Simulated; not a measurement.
Free-standing sheet of PdSeS (a trial structure of the 1T type), cell area 11.193 Å²:

```yaml
crystal:
  lattice:
    - [3.59500, 0.00000, 0.00000]
    - [-1.79750, 3.11336, 0.00000]
    - [0.00000, 0.00000, 32.00000]
  periodic: [true, true, false]
  atoms:
    - { symbol: Pd, position: [0.00000, 0.00000, 0.50146] }
    - { symbol: S, position: [0.33333, 0.66667, 0.53984] }
    - { symbol: Se, position: [0.66667, 0.33333, 0.45870] }
```

These are results of an electronic-structure code, DFT PBE+D3(BJ), scalar-relativistic, plane waves, PAW, not measurements. Plane waves to 420 eV, a k mesh through Γ of 9×9×1 on the computed 3-atom cell and Gaussian smearing (0.02 eV); no spin polarisation. The sheet is isolated along c (Coulomb cut-off).

In an external field along +c, atoms held, its energy changes by 3.061 meV a cell at +0.2 V/Å and by -14.892 meV at −0.2 V/Å.

Question: What dipole and polarisability along c does the sheet have?

Answer: ΔE = −pF − αF²/2. The odd part gives p = −[ΔE(+F) − ΔE(−F)]/(2F) = -0.0449 e·Å a cell (-0.216 D; the two faces differ). The even part gives α = −[ΔE(+F) + ΔE(−F)]/F² = 0.2958 e·Å²/V.

Question: What thickness does that polarisability stand for?

Answer: α/(ε0·A) = 0.2958 × 180.95/11.193 = 4.78 Å. For a slab of thickness t and dielectric constant ε this equals t(1 − 1/ε), so it is the thickness over which the sheet would screen the field wholly.

Question: Predict the energy change at +0.35 V/Å.

Answer: −p·0.35 − α·0.35²/2 = -2.41 meV; the calculation gives -2.42 meV, so the response is still linear.

Wall time of the runs with 3 atoms in the input: PBE+D3(BJ) single point (3 runs), 22 to 26 s each; PBE+D3(BJ) cell relaxation, 51 s. They ran on one thread (processor not recorded). This isn't a like-for-like benchmark. The program was a development build.
